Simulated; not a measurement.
All numbers below come from DFT PBE, scalar-relativistic, plane waves, PAW, and for the lanthanide a 4f-in-core norm-conserving potential. All cells share a 690 eV cutoff and Γ-centred k meshes spaced at most about 0.3 Å⁻¹ (about 0.25 or finer for metals, 2π included). No spin polarisation.

These are static total energies at zero pressure.

Two forms of Sm2F were relaxed alike.

1. Space group P6/mmm (No. 191), hexagonal, a = 5.521 Å, c = 3.095 Å. Sm has 5 Sm at 3.09–3.19 Å and 6 F at 3.54 Å; F has 2 F at 3.09 Å and 12 Sm at 3.54 Å.

2. Space group P6/mmm (No. 191), hexagonal, a = 5.196 Å, c = 3.286 Å. Sm has 3 Sm at 3.00 Å, 3 F at 3.00 Å and 2 Sm at 3.29 Å; F has 6 Sm at 3.00 Å and 2 F at 3.29 Å.

Question: Which is lower in energy, and by how much?

Answer: Cell 2 is lower, by 252 meV/atom. Cell 1 has space group P6/mmm (No. 191), 27.2 Å³/atom and no gap on its mesh; cell 2 has space group P6/mmm (No. 191), 25.6 Å³/atom and no gap. Counting F atoms around Sm (those within 1.25 times the shortest such distance or 1.15 times the sum of covalent radii, 1.27 where that leaves under three; the shortest distance is added where it exceeds 1.18 times the sum of covalent radii), cell 1 has Sm 6 from 3.5 Å and cell 2 has Sm 3. The denser one is the lower, and pressure would at first widen the difference. Both come from invented guesses. The lowest form computed isn't among them: it has space group P-4m2 (No. 115), 27.2 Å³/atom and lies 1.29 eV/atom below the best shown.

In P6/mmm at 27.2 Å³/atom, P6/mmm at 25.6 Å³/atom an odd number of valence electrons (the lanthanide is held trivalent, its 4f shell in the core) allows no gap without spin; another valence of the lanthanide, a larger cell or a magnetic state could open one. Cells relaxed within their symmetry can be saddle points. Some candidate types were left out of the draw beforehand, so a known form may be missing.

The lanthanide is trivalent by construction, without f bands, f moments or other valences.
